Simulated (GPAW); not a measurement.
Crystal: CuF2.

```
CELL_PARAMETERS angstrom
2.93669 0.00000 0.00000
-1.46835 2.54325 0.00000
0.00000 0.00000 4.73749
ATOMIC_POSITIONS crystal
Cu 0.00000 0.00000 0.00000
F 0.33333 0.66667 0.25200
F 0.66667 0.33333 0.74800
```

The cell comes from a database or a generator and needn't be the stable form of this composition.

Base run:

```yaml
Program: GPAW 26.7.0
Functional: LDA
Potentials_or_basis: the program's PAW data sets (release 1.2.1) made for this functional
Cutoff: 800 eV
Basis: pw
k_mesh: 10 × 10 × 6
Occupations: fermi-dirac, width 0.05 eV
Spin: no spin polarisation
Hubbard_terms: Cu d U = 4 eV
```

Its results: band gap on the k mesh none (metal or under the smearing width); pressure -11.3 GPa; largest force 1.396 eV/Å.

Q: The run is repeated on the same cell with these changes: hubbard terms from Cu d U = 4 eV to Cu d U = 8 eV. What comes out?

A: Band gap on the k mesh none (metal or under the smearing width); pressure -11.8 GPa; largest force 1.371 eV/Å.

Caveats: with these Cu and Au data sets, volumes or pressures lay over 1.5 % or 2 GPa off other programs in two to four cells of ten; an odd number of electrons without spin polarisation forces a metal; a magnetic or distorted state may lie lower; the run has no spin polarisation; U without spin polarisation on a metal has little footing.

Timing: two timed runs behind this (inputs of 3 atoms) took 1.8 min of wall time each, on one thread of Arm Neoverse V2. The hosts were shared with other jobs, which can slow a run.
